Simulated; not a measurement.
## rocksalt-structured EuS

Level of theory: DFT, r²SCAN, scalar-relativistic, collinear spin; plane waves to 500 eV with PAW datasets, Γ-centred 10×10×10 mesh, 0.05 eV Gaussian smearing; PAW files: the program's generated set soft_2.

```
Eu S
1.0
     0.00000    2.93668    2.93668
     2.93668    0.00000    2.93668
     2.93668    2.93668    0.00000
Eu S
1 1
Cartesian
  2.9367 2.9367 2.9367
  0.0000 0.0000 0.0000
```

The compound is reported in the structure type of the start.

The geometry is fixed. Moments are started on Eu in several ways. q is the propagation vector of an order in a doubled cell, in units of this cell's reciprocal vectors; doubled cells take an equivalent mesh or are counted from a ferromagnetic run in the same cell, unless said otherwise. Energies count from the first row, the state in which the cell was relaxed.

The starts:
- ferromagnetic
- no spin polarisation
- antiparallel, q = (0, 0, 1/2)
- antiparallel, q = (0, 1/2, 1/2)

(1) Which start ends lowest?

Answer:

(1) Lowest: ferromagnetic.

```tsv
start	largest typed moment (μB)	ΔE (meV/atom)	gap on the mesh (eV)	P (GPa)	final spin moments (μB)
ferromagnetic	7.47*	0.0	metal	0.0	Eu 6.79; S -0.07
no spin polarisation	0.00	3817.4	metal	-5.0	none
antiparallel, q = (0, 0, 1/2)	7.00	14.2	metal	0.2	Eu 6.77, -6.77
antiparallel, q = (0, 1/2, 1/2)	7.00	13.5	metal	0.1	Eu 6.76, -6.76
```

A star marks runs that didn't start from the typed moments alone: the program put its own moment for the open shell in their place.

The program noted a lower state or an instability beside: antiparallel, q = (0, 0, 1/2); antiparallel, q = (0, 1/2, 1/2). The lower rows of the table may be what it saw.

The row without spin polarisation prices the pairing of the open shell's electrons, not a magnetic ordering energy.

Only orders that fit these small cells were tried, so the real crystal's order may be another.

Hund's first rule gives Eu²⁺ with 7 f electrons 7 unpaired spins, a spin moment of 7 μB; the run has 6.79 μB on Eu (atomic spheres) and 6.89 f electrons on orthogonalised orbitals. The moment is close to the ion's, so in this run the shell is localised and nearly fully polarised.

Without a U or exact exchange the f states pile up at the Fermi level, so the metal found here may be the functional's error. Scalar-relativistic only: spin–orbit splittings of the heavy atoms' levels are missing. The run wasn't fully tested for a lower electronic state. Site moments are of spin, integrated over atomic spheres.

Cost: 6 of the runs behind this (inputs of 2 to 4 atoms) needed 12 to 41 s of wall time each (median 31 s), on 2 threads of Arm Neoverse V2. Launch command: `dft run input.yaml --threads 2 --pin off --max-ram 2662MiB --backend cpu --events-out ev --progress --plain --runs-dir out`. The hosts were shared, so the times are rough. The program was a development build.
